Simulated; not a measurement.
Input and command of a calculation (plane waves; scalar-relativistic PAW potentials unless the input names others):

```yaml
crystal:
  lattice:
    - [4.8741084, 0.0, 0.0]
    - [0.0, 4.8741084, 0.0]
    - [0.0, 0.0, 4.8741084]
  atoms:
    - { symbol: Na, position: [0.0, 0.5, 0.5] }
    - { symbol: Na, position: [0.5, 0.0, 0.5] }
    - { symbol: Na, position: [0.5, 0.5, 0.0] }
    - { symbol: Cl, position: [0.0, 0.0, 0.0] }
basis:
  ecutwfc: 420
kpoints:
  mp_grid: { grid: [10, 10, 10] }
hamiltonian:
  xc: pbe
scf:
  occupations: { method: gaussian, width: 0.1 }
  max_iter: 2
output:
  forces: true
  eigenvalues: true
  stress: true
```

```bash
dft run input.yaml --threads 1 --pin off --max-ram 2560MiB --backend cpu --events-out ev --progress --plain --runs-dir out
```

Abridged log:
```
Basis set: ecut = 420 eV, 2301 PW (Γ), exchange–correlation on 72×72×72 points (8 copies of the dense FFT grid, shifted against one another)
Bands: 21, of which v1, the nominal top of the filled ones, is band 17 counted from 1 (16 counted from 0)
Symmetry: 48 space group operations
k-points: 56 of 1000
SCF iter   1: F=—  HF=-5541.345210 eV  |F-HF|=—  |Δ(HF+E_count)|=         —  Δρ=3.43e-3  dr2=5.65e-2  ethr=1.77e-3  ⟨swp⟩=4.1  Hψ=10673  notcnv=0
SCF iter   2: F=—  HF=-5541.339026 eV  |F-HF|=—  |Δ(HF+E_count)|=   6.18e-3  Δρ=2.62e-3  dr2=3.41e-2  ethr=1.66e-4  ⟨swp⟩=3.4  Hψ=5858  notcnv=0
```

Question: Find the fault.

Answer: The fault is too few SCF iterations (scf.max_iter: not typed → 2, the first being the value of the sound run). Setting it back cures it. The log, from which this was withheld above, says: «Error: did not converge after 2 iterations: dr2 = 3.41e-2 (threshold 1.00e-7), under the density mixer `msr1`, which `scf.mixing.algorithm: auto` chose by the deck's other keys (type `scf.mixing.algorithm: msr1` to keep it); raise `scf.max_iter`, which need not help a stalled SCF, or adjust the mixing (`scf.mixing`) or, under a smearing, its width (`scf.occupations.width` …» The run stopped without converging. A reference run on usual settings, whose relaxation ended at this geometry, converged, and the end of its own relaxation has pressure 0.00 GPa, largest force 0.000 eV/Å, no gap on the mesh.

The run took 3.1 s on 1 thread of Intel(R) Xeon(R) Platinum 8488C (Sapphire Rapids) (shared host), peak memory 0.39 GiB.